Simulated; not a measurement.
All numbers below come from an electronic-structure code, DFT PBE, scalar-relativistic, plane waves, PAW. Settings: cutoff 420 eV, Γ-centred meshes spaced at most about 0.3 Å⁻¹, and about 0.25 Å⁻¹ or finer for metals (2π included), Gaussian smearing. No spin polarisation.

All energies are static (0 K, no zero-point motion).

Two forms of La4YO were relaxed alike.

A.

```yaml
crystal:
  lattice:
    - [-1.73167, 1.73167, 14.15852]
    - [1.73167, -1.73167, 14.15852]
    - [1.73167, 1.73167, -14.15852]
  atoms:
    - { symbol: La, position: [0.40199, 0.40199, 0.00000] }
    - { symbol: La, position: [0.59801, 0.59801, 0.00000] }
    - { symbol: La, position: [0.20343, 0.20343, 0.00000] }
    - { symbol: La, position: [0.79657, 0.79657, 0.00000] }
    - { symbol: Y, position: [0.00000, 0.00000, 0.00000] }
    - { symbol: O, position: [0.50000, 0.50000, 0.00000] }
```

B.

```yaml
crystal:
  lattice:
    - [1.85833, 1.07291, 15.41852]
    - [-1.85833, 1.07291, 15.41852]
    - [0.00000, -2.14581, 15.41852]
  atoms:
    - { symbol: La, position: [0.80264, 0.80264, 0.80264] }
    - { symbol: La, position: [0.19736, 0.19736, 0.19736] }
    - { symbol: La, position: [0.60382, 0.60382, 0.60382] }
    - { symbol: La, position: [0.39618, 0.39618, 0.39618] }
    - { symbol: Y, position: [0.00000, 0.00000, 0.00000] }
    - { symbol: O, position: [0.50000, 0.50000, 0.50000] }
```

Question: Which is lower in energy, and by how much?

Answer: A is lower, by 24 meV/atom. A has space group I4/mmm (No. 139), 28.3 Å³/atom and no gap on its mesh; B has space group R-3m (No. 166), 30.7 Å³/atom and no gap. The denser one is the lower, and pressure would at first widen the difference. In A, La on its first site has 1 O at 2.78 Å, 4 La at 3.46 Å, 4 Y at 3.70 Å and 4 La at 3.86 Å; Y has 4 O at 2.45 Å, 4 Y at 3.46 Å and 8 La at 3.70 Å; O has 4 Y at 2.45 Å and 2 La at 2.78 Å; 1 more site not described. In B, around La on its first site lie 3 O at 2.57 Å, 9 La at 3.56–3.72 Å and 3 La at 4.01 Å; Y has 6 La at 3.61 Å and 6 Y at 3.72 Å; O has 6 La at 2.57 Å; 1 more site not described. Both come from invented guesses. The lowest form computed isn't among them: it has space group I4/m (No. 87), 30.3 Å³/atom and lies 34 meV/atom below the best shown.

For metals, differences of a few meV/atom aren't resolved. A magnetic state wasn't ruled out in cells without spin, among them I4/mmm, R-3m. Cells relaxed within their symmetry can be saddle points. Some structure types and database cells were kept out of the candidates from the start, so a known form may be missing.
